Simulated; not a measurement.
Input

```yaml
crystal:
  lattice:
    - [0.0, 2.8723648297, 2.8723648297]
    - [2.8723648297, 0.0, 2.8723648297]
    - [2.8723648297, 2.8723648297, 0.0]
  atoms:
    - { symbol: Al, position: [0.125, 0.125, 0.125] }
    - { symbol: Al, position: [0.875, 0.875, 0.875] }
hamiltonian:
  xc: pbesol
  pseudopotentials:
    kind: paw
    paw:
      Al: "pseudopotentials/Al.paw"
basis:
  ecutwfc: 420
  fft_grid_basis: typed
kpoints:
  mp_grid: { grid: [10, 10, 10], shift: [0, 0, 0] }
magnetization:
  spin_polarized: false
scf:
  occupations: { method: fermi_dirac, width: 0.1 }
  lower_state_search: "off"
output:
  stress: true
```

Output

```
Warning: the record states the generating functional pbe (its physics header spells it `PBE`), which answers neither for hamiltonian.xc's functional nor for the pbesol family's — results may be inconsistent (PPs are generated against a specific XC)
Engine: dft, aarch64-unknown-linux-gnu
Pseudopotentials: kind: paw
Pseudopotential: Al, paw, valence charge 3, recommended cutoff 420 eV (normal) 
Functional definition: PBEsol
  exchange = pbesol_x
  correlation = pbesol_c
Crystal: 2 atoms, lattice volume = 47.397 Å³
Basis set: ecut = 420 eV, 941 PW (Γ)
Bands: 7, of which v1, the nominal top of the filled ones, is band 3 counted from 1 (2 counted from 0)
Symmetry: 48 space group operations
Space group: Fd-3m (ITA 227), of the structure as read, at distance tolerance 3.6e-5 Å
k-points: 47 of 1000
Non-local potential: Al, projectors of the file, l = 0: 2, l = 1: 2, l = 2: 1
PAW form: soft (Blöchl's): semilocal exchange-correlation on the pseudo side does not see the compensation charge
PAW frozen core: Al, regenerated for the run's functional, and the local potential with it (the file was generated under x = pbe(κ = 0.804, μ = 0.2195149727645171), c = pbe(β = 0.06672455060314922))
PAW one-centre angular grid: Al, 110 points (default); XC on 64 Gauss nodes
Initial density: superposition of atomic densities (neutral atoms: chi_scale 0, normalization atom), corrected by the library's trained network
Initial wavefunctions: pseudopotential atomic-orbital guess
Functional: x = pbesol(κ = 0.804, μ = 0.12345679012345678), c = pbesol(β = 0.046)
SCF iter   1: F=—  HF=-1047.326353 eV  |F-HF|=—  |Δ(HF+E_count)|=         —  Δρ=1.53e-3  dr2=1.93e-3  ethr=1.77e-3  ⟨swp⟩=5.6  Hψ=2980  notcnv=0
SCF iter   2: F=—  HF=-1047.326315 eV  |F-HF|=—  |Δ(HF+E_count)|=   3.86e-5  Δρ=1.01e-3  dr2=8.77e-4  ethr=3.22e-5  ⟨swp⟩=1.2  Hψ=718  notcnv=0
SCF iter   3: F=—  HF=-1047.326365 eV  |F-HF|=—  |Δ(HF+E_count)|=   4.98e-5  Δρ=7.32e-5  dr2=3.89e-6  ethr=1.46e-5  ⟨swp⟩=2.0  Hψ=461  notcnv=0
SCF iter   4: F=—  HF=-1047.326365 eV  |F-HF|=—  |Δ(HF+E_count)|=   2.88e-8  Δρ=1.69e-5  dr2=1.71e-7  ethr=6.48e-8  ⟨swp⟩=2.4  Hψ=483  notcnv=0
iter 5 did not close the SCF: its close was put off for the readings that it lacked (scf_convergence_deferred on its scf_iter line)
SCF iter   5: F=-1047.326365 eV  HF=-1047.326365 eV  |F-HF|=4.64e-11  |Δ(HF+E_count)|=   4.57e-8  Δρ=4.20e-6  dr2=6.57e-9  ethr=2.84e-9  ⟨swp⟩=1.5  Hψ=368  notcnv=0
SCF iter   6: F=-1047.326365 eV  HF=-1047.326365 eV  |F-HF|=1.82e-12  |Δ(HF+E_count)|=  3.61e-10  Δρ=1.08e-7  dr2=3.74e-12  ethr=1.09e-10  ⟨swp⟩=1.7  Hψ=940  notcnv=0
SCF 1 converged in 6 iterations: F = -1047.326365 eV  dr2 = 3.74e-12
SCF converged after 6 iterations
Free energy (F): -1047.326365 eV
Harris-Foulkes:  -1047.326365 eV  (|F-HF|=1.82e-12)
Internal energy: -1047.285883 eV  (E = F + TS)
E sigma→0 (E₀):  -1047.306124 eV
Entropy (-TS):   -0.040482 eV (-20.241 meV/atom)
Fermi energy:    3.724141 eV
--- Per-component energies (eV) ---
  E_band       = 2.289939
  E_kinetic    = 42.489996
  E_local      = -9.751888  (includes V_loc(G=0)·N_el)
  E_nonlocal   = 23.361271
  E_hartree    = 4.527576
  E_xc         = -76.365278
  E_vxc        = -55.019735  (∫ρ·V_xc dr)
  E_paw        = -910.063692  (= ΣΔE_a)
  E_vpaw       = -7.844846  (= ΣTr[D̂ρ^β])
  E_aug_tail   = -0.000005  (compensation charges beyond the density's cutoff)
  E_ewald      = -121.522139
  E_core_change = 0.038278  (= ΣΔE_core)
  E_smearing   = -0.040482  (= −TS)
  E_closure    = 0.000000  (closes the sum)
  Σ components = -1047.326365   (vs F -1047.326365, Δ=0.00e0)
--- Stress (GPa, compression-positive) ---
        6.642579       0.000000      -0.000000
        0.000000       6.642579      -0.000000
       -0.000000      -0.000000       6.642579
  P = ⅓ Tr σ = 6.6426 GPa (66.426 kbar)
```

Timing: the PBEsol equation of state behind this (2 atoms in its input) needed 0.64 s on 2 threads of Arm Neoverse V1. The host was shared, and the program was a development build.
